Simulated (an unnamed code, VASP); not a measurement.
# Cross-check of Si16C15 (V_C) between VASP and the unnamed code

One calculation is typed for both programs; each brings its own data sets. How far apart do they land? Of the first pair: The cell is taken from a series of runs on this material, whose earlier steps may have relaxed, scaled, displaced or heated it; both programs get it as it stands.

Calculated with the unnamed code; plane waves, with VASP 6.6.1 beside it; r2SCAN.

### Step 1. The structure

The cell holds 31 atoms: 16 Si and 15 C. Its edges and angles: a = 7.546 Å, b = 7.546 Å, c = 7.546 Å, α = 109.5°, β = 109.5°, γ = 109.5°. It derives from SiC (SiC (F-43m)). Nearest the centre at fractional (0.500, 0.250, 0.500): Si6 at 2.01 Å, Si9 at 2.01 Å, Si15 at 2.01 Å, Si10 at 2.01 Å, C17 at 3.07 Å, C22 at 3.07 Å, C24 at 3.07 Å, C23 at 3.08 Å.

Coordinates:

```xyz
31
Lattice="-4.3566 4.3566 -4.3566 4.3566 4.3566 4.3566 4.3566 -4.3566 -4.3566" Properties=species:S:1:pos:R:3 pbc="T T T"
Si    0.0060    0.0071   -0.0033
Si    0.0060    2.1732   -6.5326
Si    0.0060    4.3548   -4.3509
Si    4.3626    2.1821    2.1717
Si    6.5286    2.1821    0.0057
Si    2.2486   -0.0692   -2.1086
Si    2.1720    2.1731   -0.0033
Si    2.1809    4.3637    2.1717
Si    4.2859    4.2870   -0.0711
Si   -0.0707    2.2499   -2.1082
Si    4.3537    0.0072   -4.3509
Si    4.3537    2.1731   -2.1850
Si    2.1809    6.5298    0.0056
Si    2.1720    0.0072   -6.5326
Si    2.2486    2.2495   -4.4273
Si    2.1720    4.3548   -2.1850
C     5.4362    3.2722    3.2632
C     1.0890    1.0902    1.0887
C     1.0796    3.2647   -5.4425
C     5.4456    1.0902    1.0887
C     3.2709    5.4373    3.2634
C     3.2637   -1.0845   -3.2774
C     3.2637    1.0996   -1.0933
C     3.2709    3.2721    1.0981
C     1.0985   -1.0845   -5.4426
C     1.0985    3.2648   -1.0933
C     1.0891    5.4467    1.0887
C    -1.0857    1.0996   -5.4426
C    -1.0857    3.2648   -3.2774
C     3.2637    1.0807   -5.4426
C     3.2637    3.2648   -3.2585
```

### Step 2. VASP: single point, r2SCAN, pair 1

A single point takes one fixed geometry, so differences don't come from the geometry; what else differs is listed under the comparison.

Lines of VASP's logs that name or quote its potential files are left out.

INCAR

```
SYSTEM = Si16C15
PREC = Accurate
ENCUT = 580
EDIFF = 1E-06
NELM = 120
ISMEAR = -1
SIGMA = 0.01
LREAL = Auto
ALGO = Normal
METAGGA = R2SCAN
LASPH = .TRUE.
NBANDS = 84
LORBIT = 11
LWAVE = .FALSE.
LCHARG = .FALSE.
ISIF = 2
ISYM = 2
GGA_COMPAT = .FALSE.
LMIXTAU = .TRUE.
KPAR = 4
```

POSCAR

```
Si16C15
1.0
   -4.3565924855      4.3565924855     -4.3565924855
    4.3565924855      4.3565924855      4.3565924855
    4.3565924855     -4.3565924855     -4.3565924855
Si C
16 15
Direct
    0.0011918214      0.0015089590      0.0010635913
    0.9991492560      0.2501027337      0.7504272512
    0.9991492560      0.5004876763      0.5000423086
    0.0011918214      0.7511240164      0.2514485340
    0.2497775711      0.9997109706      0.7486176792
    0.2340526595      0.2501240803      0.5000636552
    0.2497775711      0.4986781043      0.2496505455
    0.2515662133      0.7511149583      0.0010545332
    0.5001705387      0.9838927758      0.5000428983
    0.5001705387      0.2501033234      0.2338323506
    0.5001705387      0.5004883574      0.9990105385
    0.5001705387      0.7490709636      0.7504279323
    0.7487748640      0.9997192836      0.2496588585
    0.7505635063      0.2501039382      0.9990106468
    0.7662884178      0.5162419594      0.7661815344
    0.7505635063      0.7490710719      0.5000435131
    0.0010265172      0.9994463316      0.2493859065
    0.0001705387      0.2500992568      0.0000388317
    0.9993145602      0.4985903531      0.7485299280
    0.0001705387      0.7500992568      0.5000388317
    0.2495008059      0.9994312915      0.0008690298
    0.2516700777      0.2501043059      0.7507118722
    0.2516700777      0.5007722972      0.5000438809
    0.2495008059      0.7509294549      0.2493708664
    0.5001705387      0.0016000766      0.7507080124
    0.5001705387      0.5007684374      0.2515396515
    0.5001705387      0.7501076406      0.0000472156
    0.7508402714      0.0015991876      0.5000405991
    0.7508402714      0.2501010242      0.2515387625
    0.7486709997      0.4986047670      0.9992123332
    0.7486709997      0.7492727583      0.7485443419
```

KPOINTS

```
Points of the shifted mesh
8
Reciprocal
 0.2500000000  0.2500000000  0.2500000000 1
 0.2500000000  0.2500000000  0.7500000000 1
 0.2500000000  0.7500000000  0.2500000000 1
 0.2500000000  0.7500000000  0.7500000000 1
 0.7500000000  0.2500000000  0.2500000000 1
 0.7500000000  0.2500000000  0.7500000000 1
 0.7500000000  0.7500000000  0.2500000000 1
 0.7500000000  0.7500000000  0.7500000000 1
```

The projector-augmented-wave data sets are Si and C (PBE family, release 64).

Command:

```
mpirun -np 4 vasp_std
```

Numbers of over 12 decimals in the logs are rounded to 6 here.

The log of the run:

```text
[banner, memory and clock lines left out]
running    4 mpi-ranks, on    1 nodes
[...]
|                                                                             |
|               ----> ADVICE to this user running VASP <----                  |
|                                                                             |
|     You enforced a specific xc type in the INCAR file but a different       |
|     [... a line on the potential file left out ...]
|     I HOPE YOU KNOW WHAT YOU ARE DOING!                                     |
|                                                                             |

 LDA part: xc-table for (None), standard interpolation
 POSCAR, INCAR and KPOINTS ok, starting setup
[...]
entering main loop
       N       E                     dE             d eps       ncg     rms          rms(c)
DAV:   1     0.349149616541E+03    0.34915E+03   -0.62189E+04  1344   0.150E+03
DAV:   2    -0.294103018322E+03   -0.64325E+03   -0.61044E+03  1640   0.250E+02
DAV:   3    -0.339221226410E+03   -0.45118E+02   -0.44543E+02  1632   0.619E+01
DAV:   4    -0.340291273316E+03   -0.10700E+01   -0.10629E+01  1696   0.103E+01
[...]
DAV:  18    -0.293434270759E+03   -0.15418E-04   -0.88121E-06  1528   0.176E-02    0.221E-03
DAV:  19    -0.293434273616E+03   -0.28573E-05   -0.33801E-06  1136   0.120E-02    0.278E-03
DAV:  20    -0.293434274138E+03   -0.52186E-06   -0.33772E-07   816   0.328E-03
   1 F= -.29343427E+03 E0= -.29342935E+03  d E =-.984856E-02
```

Parts of OUTCAR (step 2):

```text
  Total        1.1695185      1.1780006      1.1780006      0.0000000      0.0070694      0.0000000
  in kB        5.6652211      5.7063092      5.7063092      0.0000000      0.0342448      0.0000000
  external PRESSURE =       5.6926132 kB  Pullay stress =       0.0000000 kB

 POSITION                                       TOTAL-FORCE (eV/Angst)
 -----------------------------------------------------------------------------------
      0.00602      0.00713     -0.00325        -0.045173     -0.044590      0.069166
      0.00602      2.17318     -6.53260        -0.045173      0.044590     -0.069166
      0.00602      4.35483     -4.35095        -0.045173      0.069166     -0.044590
      4.36261      2.18207      2.17169        -0.045173     -0.069166      0.044590
      6.52858      2.18209      0.00573         0.046385     -0.069463     -0.047124
      2.24859     -0.06921     -2.10856        -0.532627      0.529770     -0.529770
      2.17198      2.17309     -0.00327         0.046385      0.047124      0.069463
      2.18092      4.36368      2.17174        -0.068787     -0.044752      0.044752
      4.28586      4.28698     -0.07110         0.530472      0.531125      0.531125
     -0.07073      2.24993     -2.10815         0.530472     -0.531125     -0.531125
      4.35367      0.00718     -4.35090         0.070801     -0.046297     -0.046297
      4.35367      2.17313     -2.18495         0.070801      0.046297      0.046297
      2.18092      6.52981      0.00560        -0.068787      0.044752     -0.044752
      2.17198      0.00722     -6.53258         0.046385     -0.047124     -0.069463
[...]
-----------------------------------------------------------------------------------
    total drift:                               -0.002846     -0.000001     -0.000001

  FREE ENERGIE OF THE ION-ELECTRON SYSTEM (eV)
  ---------------------------------------------------
  free  energy   TOTEN  =      -293.4342741383 eV

  energy  without entropy=     -293.4244255787  energy(sigma->0) =     -293.42934986

[... 3 further parts left out ...]
[key lines of the parts left out:]
E-fermi :  10.4270
```

The run ends at a pressure of 0.57 GPa, with forces up to 0.92 eV/Å.

### Step 3. The unnamed code: single point, r2SCAN, pair 1

The unnamed code runs on its PAW soft_1 files.

The same cell, functional, mesh and smearing now go to the unnamed code.

input.yaml

```yaml
crystal:
  checkpoint: "../qp2.relax.run"
  host: checkpoint
basis:
  ecutwfc: 500
  xc_grid: 2
hamiltonian:
  xc: r2scan
  pseudopotentials: { kind: paw, paw: { folder: soft_1 } }
kpoints:
  mp_grid: { grid: [2, 2, 2], shift: [0.5, 0.5, 0.5] }
scf:
  occupations: { method: fermi_dirac, width: 0.01 }
  max_iter: 80
output:
  forces: true
  eigenvalues: true
  charged_corrections: { defect_position: [0.5, 0.25, 0.5] }
checkpoint:
  read: "../qp2.relax.run"
  write: "../qp2.point_neutral.run"
  compress: false
  write_wavefunctions: false
  write_every: 100000
```

Command:

```
dft run input.yaml --threads 4 --pin off --max-ram 7536MiB --backend cpu --events-out ev --progress --plain --runs-dir out
```

The log of the run:

```text
Warning: the atoms were moved onto the symmetric positions of the space group found under crystal.symmetry.tolerance 1.0e-5 (fractional; no operation is sought that the atoms, as they stand in a round, miss by more than twice it, and no atom is moved by as much as it), and the run uses the moved positions. Before a round's move an operation carried an atom to 1.14e-4 Å from where it should land, the largest such dist [...]
Warning: at least one further symmetry operation maps every atom of the structure, as the run holds it, onto an atom to within 2.43e-5 (fractional), and is not used: no operation is sought that the atoms, as the run holds them, miss by more than 2.00e-5, twice crystal.symmetry.tolerance (1.0e-5). The run uses 2 unitary operations. The run imposes no operation that its atoms and lattice do not hold. Figures that only  [...]
Warning: checkpoint.read: the run can stay near the saved state's solution: 31 site(s) moved relative to the saved geometry (max |Δs| = 8.369e-6 fractional); the SCF starts from the saved state under `checkpoint.density_extrapolation: transplant`, in force with no word given; its orbitals are not used off its sites. A run without `checkpoint.read` takes nothing of the state. A lower free energy from it at the same positions (and U, V and field ramp, if any) shows a solution that this start missed, and an equal or higher one rules none out (checkpoint.read, Limitations, in the input reference)
checkpoint.read: the saved state was converged at a total charge of 2 e, and this run's is 0 e: a saved density that it takes is scaled to its electron count
[...]
Pseudopotentials: kind: paw
Pseudopotential: Si, paw, valence charge 4, recommended cutoff 500 eV (meta_gga), soft_1/Si.paw
Pseudopotential: C, paw, valence charge 4, recommended cutoff 500 eV (meta_gga), soft_1/C.paw
Functional definition: r2SCAN
  parameter k0 = 0.174
  parameter k1 = 0.065
  parameter a1 = 4.9479
  exchange = r2scan_x(k0 = k0, k1 = k1, a1 = a1)
  correlation = r2scan_c
Crystal: 31 atoms, lattice volume = 330.751 Å³
Basis set: ecut = 500 eV, 8391 PW (Γ), exchange–correlation on 120×120×120 points (8 copies of the dense FFT grid, shifted against one another)
Bands: 93, of which v1, the nominal top of the filled ones, is band 62 counted from 1 (61 counted from 0)
Symmetry: 2 space group operations
Space group: C2 (ITA 5), of the structure as read, at distance tolerance 6.9e-5 Å
k-points: 4 of 8 (time reversal used)
Non-local potential: Si, projectors of the file, l = 0: 2, l = 1: 2, l = 2: 1
Non-local potential: C, projectors of the file, l = 0: 2, l = 1: 2, l = 2: 1
PAW form: soft (Blöchl's): semilocal exchange-correlation on the pseudo side does not see the compensation charge
PAW frozen core: Si, regenerated for the run's functional (the file was generated under x = pbe(κ = 0.804, μ = 0.219515), c = pbe(β = 0.066725))
PAW frozen core: C, regenerated for the run's functional (the file was generated under x = pbe(κ = 0.804, μ = 0.219515), c = pbe(β = 0.066725))
PAW one-centre angular grid: Si, 302 points (default); XC on 160 Gauss nodes
PAW one-centre angular grid: C, 302 points (default); XC on 219 of its mesh's 2255 points in the sphere
Initial density: read from a saved state, or passed on in memory by an earlier SCF of this step, an earlier step, the calling program or the single point that the run made first, carried with its atoms to this geometry
Initial wavefunctions: pseudopotential atomic-orbital guess
Functional: x = r2scan, c = r2scan; τ floored in thin density (d = 2e-4 eV/Å³)
iter 1 solved again at ethr=2.45e-3 eV; its pass at ethr=3.10e-3 eV (dr2=3.04e0 eV) is discarded
SCF iter   1: F=—  HF=-14004.504434 eV  |F-HF|=—  |Δ(HF+E_count)|=         —  Δρ=1.78e-2  dr2=3.03e0  dr2_τ=2.18e-2  ethr=2.45e-3  ⟨swp⟩=2.8  Hψ=2371  notcnv=0
preconditioner: auto → Resta (q_TF=auto, 2.317 Å⁻¹)  ε∞=4.4  [insulator: Δε(μ)=0.445 eV  Ē_g=12.376 eV  σ=0.010 eV  W_gap=0.83  n_scr=78 (ndim 8)  ℏωp=22.7 eV  f_vac=0.000  D(μ)=41.66/eV (n_scr^D=602)  ε∞_Penn≈4.4]
SCF iter   2: F=—  HF=-14003.769946 eV  |F-HF|=—  |Δ(HF+E_count)|=   7.34e-1  Δρ=5.19e-3  dr2=1.73e-1  dr2_τ=1.30e-2  ethr=2.44e-3  ⟨swp⟩=4.8  Hψ=849  notcnv=0
SCF iter   3: F=—  HF=-14003.772108 eV  |F-HF|=—  |Δ(HF+E_count)|=   2.16e-3  Δρ=2.33e-3  dr2=2.09e-2  dr2_τ=1.98e-4  ethr=1.39e-4  ⟨swp⟩=3.8  Hψ=702  notcnv=0  defer=86
SCF iter   4: F=—  HF=-14003.775810 eV  |F-HF|=—  |Δ(HF+E_count)|=   3.70e-3  Δρ=4.33e-4  dr2=9.35e-4  dr2_τ=5.91e-5  ethr=1.69e-5  ⟨swp⟩=3.0  Hψ=539  notcnv=0  defer=2
automatic band count: iteration 4 solves 72 bands in place of 93: the levels show a gap, and the empty bands left out lie too high to hold charge; the band table lists the bands solved (type scf.n_extra_bands for more)
SCF iter   5: F=—  HF=-14003.775821 eV  |F-HF|=—  |Δ(HF+E_count)|=   1.12e-5  Δρ=1.16e-4  dr2=5.46e-5  dr2_τ=1.02e-5  ethr=7.54e-7  ⟨swp⟩=2.0  Hψ=523  notcnv=0  defer=2
SCF iter   6: F=—  HF=-14003.775776 eV  |F-HF|=—  |Δ(HF+E_count)|=   4.49e-5  Δρ=2.90e-5  dr2=2.20e-6  dr2_τ=4.31e-8  ethr=4.41e-8  ⟨swp⟩=2.0  Hψ=542  notcnv=0  defer=2
SCF iter   7: F=-14003.775778 eV  HF=-14003.775778 eV  |F-HF|=6.42e-9  |Δ(HF+E_count)|=   1.49e-6  Δρ=4.35e-6  dr2=7.70e-8  dr2_τ=6.24e-9  ethr=8.06e-11  ⟨swp⟩=6.2  Hψ=1513  notcnv=0
SCF 1 converged in 7 iterations: F = -14003.775778 eV  dr2 = 7.70e-8
  greatest PAW one-centre occupation: 0.666 electrons in one spin orbital (limit 2), on the C atom at site 19 (counted from 0), in its partial waves of l = 0
SCF converged after 7 iterations
Free energy (F): -14003.775778 eV
Harris-Foulkes:  -14003.775778 eV  (|F-HF|=6.42e-9)
Internal energy: -14003.766164 eV  (E = F + TS)
E sigma→0 (E₀):  -14003.770971 eV
Entropy (-TS):   -0.009614 eV (-0.310 meV/atom)
Fermi energy:    11.734636 eV
--- Per-component energies (eV) ---
  E_band       = 365.912106
  E_kinetic    = 2045.422482
  E_local      = -1607.540989  (includes V_loc(G=0)·N_el)
  E_nonlocal   = 682.518604
  E_hartree    = 559.265139
  E_xc         = -1572.079151
  E_vxc        = -1815.929727  (∫ρ·V_xc dr)
  E_paw        = -9816.712389  (= ΣΔE_a)
  E_vpaw       = -141.795672  (= ΣTr[D̂ρ^β])
  E_aug_tail   = 0.000236  (compensation charges beyond the density's cutoff)
  E_vtau       = 84.711694  (kinetic-family band-sum trace: ∫τ·v_τ [+ j·A + Jᵃ·Aᵃ] dr)
  E_ewald      = -4293.045557
  E_core_change = -1.594538  (= ΣΔE_core)
  E_smearing   = -0.009614  (= −TS)
  E_closure    = -0.000000  (closes the sum)
  Σ components = -14003.775778   (vs F -14003.775778, Δ=0.00e0)
--- Forces (eV/Å), atoms counted from 1 ---
  atom   1  Si    -0.04648397    -0.04593566     0.07274054
  atom   2  Si    -0.04648397     0.04593566    -0.07274054
  atom   3  Si    -0.04674900     0.07306098    -0.04611703
  atom   4  Si    -0.04674900    -0.07306098     0.04611703
  atom   5  Si     0.04750588    -0.07308635    -0.04821677
  atom   6  Si    -0.53422263     0.53270230    -0.53166074
  atom   7  Si     0.04756244     0.04787065     0.07364100
  atom   8  Si    -0.07292767    -0.04605259     0.04629996
  atom   9  Si     0.53273298     0.53275993     0.53400560
  atom  10  Si     0.53273298    -0.53275993    -0.53400560
  atom  11  Si     0.07480597    -0.04728712    -0.04743718
  atom  12  Si     0.07480597     0.04728712     0.04743718
  atom  13  Si    -0.07292767     0.04605259    -0.04629996
  atom  14  Si     0.04756244    -0.04787065    -0.07364100
  atom  15  Si    -0.53422263    -0.53270230     0.53166074
  atom  16  Si     0.04750588     0.07308635     0.04821677
  atom  17  C      0.09499985    -0.31079356     0.31098648
  atom  18  C     -0.00072439     0.00000000     0.00000000
  atom  19  C      0.09499985     0.31079356    -0.31098648
  atom  20  C     -0.00061177     0.00000000     0.00000000
  atom  21  C     -0.31096604     0.09365992     0.31146670
  atom  22  C      0.31008220    -0.31033211     0.09440577
  atom  23  C      0.31034909    -0.09455371     0.31059736
  atom  24  C     -0.31153370    -0.31141536    -0.09436602
  atom  25  C     -0.09391854    -0.31104365    -0.31149508
  atom  26  C     -0.09391854     0.31104365     0.31149508
  atom  27  C     -0.00108342     0.00000000     0.00000000
  atom  28  C     -0.31096604    -0.09365992    -0.31146670
  atom  29  C     -0.31153370     0.31141536     0.09436602
  atom  30  C      0.31034909     0.09455371    -0.31059736
  atom  31  C      0.31008220     0.31033211    -0.09440577
  max |Σ_I F_I| component: 5.42e-5 eV/Å
--- Band table (eV) ---
  k-point 0: bands = [... 58 lower, 8.3427, 8.3428, 8.3428, 11.8536, 11.8539, 11.8543, 13.2465, 13.2466, ... 6 higher]
  k-point 1: bands = [... 58 lower, 8.1147, 8.1148, 8.7121, 11.2963, 11.7416, 11.8171, 11.8176, 12.6704, ... 6 higher]
  k-point 2: bands = [... 58 lower, 8.1147, 8.1148, 8.7121, 11.2962, 11.7416, 11.8171, 11.8176, 12.6704, ... 6 higher]
  k-point 3: bands = [... 58 lower, 8.1146, 8.1148, 8.7121, 11.2958, 11.7415, 11.8175, 11.8178, 12.6705, ... 6 higher]
```

Elapsed: 8.2 s, on 4 threads of Arm Neoverse V2, shared host; peak memory 1.1 GiB.

### Step 4. Differences

Known differences besides the potentials themselves: VASP keeps PBE cores, the unnamed code makes them for the functional; the cutoff is 500 eV in the unnamed code and 580 eV in VASP (PREC = Accurate, projectors in real space). Total energies have different zeros and are not compared.

Forces on 8 of the 31 atoms, those with the largest forces and the largest differences (eV/Å; atoms numbered as in POSCAR):

```tsv
atom	unnamed code x, y, z	VASP x, y, z
Si6	-0.534, 0.533, -0.532	-0.533, 0.530, -0.530
Si9	0.533, 0.533, 0.534	0.530, 0.531, 0.531
Si10	0.533, -0.533, -0.534	0.530, -0.531, -0.531
Si15	-0.534, -0.533, 0.532	-0.533, -0.530, 0.530
C23	0.310, -0.095, 0.311	0.311, -0.089, 0.311
C24	-0.312, -0.311, -0.094	-0.312, -0.312, -0.088
C26	-0.094, 0.311, 0.311	-0.088, 0.312, 0.312
C29	-0.312, 0.311, 0.094	-0.312, 0.312, 0.088
```

The forces differ by 2.8 meV/Å r.m.s., which is 1.1 % of the r.m.s. force of 0.252 eV/Å (both taken over all components).

### Step 5. The unnamed code: single point, r2SCAN, pair 2

With cell and atoms fixed, the geometry can't cause a difference; cores, projectors, grids and the points listed under the comparison can.

The cell is taken from a series of runs on this material, whose earlier steps may have relaxed, scaled, displaced or heated it; both programs get it as it stands.

input.yaml, the sections that differ from step 3:

```yaml
crystal:
  checkpoint: "../qm2.relax.run"
  host: checkpoint
total_charge: -2
output:
  forces: true
  eigenvalues: true
  charged_corrections:
    epsilon: 7.06
    static_epsilon: 10.43
    defect_position: [0.5, 0.25, 0.5]
  eigenstates: { localisation: true }
  populations: true
  band_densities: [{ bands: [v1, v1] }, { bands: [c1, c1] }]
  write_density: true
  write_potential: true
  volumetric_format: npy
  elf: true
checkpoint:
  read: "../qm2.relax.run"
  write: "../qm2.point.run"
  compress: false
  write_wavefunctions: false
  write_every: 100000
# basis, hamiltonian, kpoints, scf: as in step 3
```

The log of the run:

```text
crystal.checkpoint: the structure is that of <dir>, a `relax` run, at its step 16: its result, under r2scan at a charge of -2 e; 31 atoms read, 0 with a starting moment; crystal.structure_sha256 for this input is
[...]
Crystal: 31 atoms, lattice volume = 330.751 Å³
Basis set: ecut = 500 eV, 8391 PW (Γ), exchange–correlation on 120×120×120 points (8 copies of the dense FFT grid, shifted against one another)
[...]
6     Si      2.9807
     7     Si      2.9808
[...]
27      C      5.0050
    28      C      5.0024
    29      C      4.9555
    30      C      5.0050
  spilling = 0.011204 (of n_electrons = 126.000000)
--- Band densities, each state counted as filled ---
  window                                       electrons  max residual (eV)  cut levels
  bands: [v1, v1]                               2.000000             3.2e-9           0
  bands: [c1, c1]                               2.000000             3.6e-4           0
[key lines of the parts left out:]
SCF converged after 7 iterations
Free energy (F): -13982.323421 eV
Fermi energy:    11.073226 eV
```

Elapsed: 11 s, on 4 threads of Arm Neoverse V2, shared host; peak memory 1.1 GiB.

(Continued in part 2 of 2.)

[Lines on the potential files, build, host, timing and source positions are cut from VASP's logs without a mark.]

[Logs are printed without paths, hosts, clocks, repeated set-up lines and the standing remarks that a program may print on its own settings, such as how far it seeks lower states.]

[Hosts, paths, dates, database ids (printed as entryN), source tags and the programs' standing remarks are cut or masked in the printed files.]

[VASP runs that did not converge can be left out without a line of their own.]
